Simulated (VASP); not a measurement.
Runs of VASP 6.6.1 on LaBr3. All rows change the cell; the cell of one of them follows. It takes space group Pm-3m (No. 221, cubic). The conventional cell has a = 4.808 Å, b = 4.808 Å, c = 4.808 Å, α = 90.00°, β = 90.00°, γ = 90.00°. La (site symmetry m-3m) has 12 Br at 3.40 Å as nearest neighbours. Br (site symmetry 4/mmm) has 4 La at 3.40 Å and 8 Br at 3.40 Å as nearest neighbours. The cell was built by a generator and needn't be a form met in nature.

| task | cell | k mesh | cutoff (eV) | smearing | gap on the mesh (eV) | pressure (GPa) | relaxed volume (Å³/atom) |
| --- | --- | --- | --- | --- | --- | --- | --- |
| single point | species swapped into the PrPb3 type (Pm-3m, No. 221) | 4 × 4 × 4 | 520 | gaussian 0.1 eV | (a) | -0.3 | - |
| relaxation of cell and atoms | relaxed from: species swapped into the PrPb3 type (Pm-3m, No. 221) | 6 × 6 × 6 | 600 | gaussian 0.02 eV | 0.82 | 0.1 | 27.54 |
| single point | species swapped into the PrPb3 type (Pm-3m, No. 221) | 6 × 6 × 6 | 520 | gaussian 0.02 eV | 0.82 | 0.0 | - |
| relaxation of cell and atoms | relaxed from: species swapped into the PrPb3 type (Pm-3m, No. 221) | 4 × 4 × 4 | 600 | gaussian 0.1 eV | 0.85 | 0.0 | (b) |

Alike in all rows: level PBE; potentials or basis VASP PAW PBE potentials, release 64 (La, Br); no spin polarisation.

Question: Fill in the values left out.

Answer: (a) 0.83; (b) 27.59.

Caveats: spin-orbit coupling is left out, which moves the levels of the heavy elements.

A k mesh can miss the band edges, and the runs leave out spin-orbit coupling on Br, La.

Wall times with 4 atoms in the input: PBE single point (2 runs), 31 to 43 s each; PBE cell relaxation (2 runs), 63 to 78 s each. They ran on one MPI rank of Intel Xeon Platinum 8488C (Sapphire Rapids). Launch command: `mpirun -np 1 vasp_std > vasp.out`. This isn't a like-for-like benchmark. The hosts were shared with other jobs.
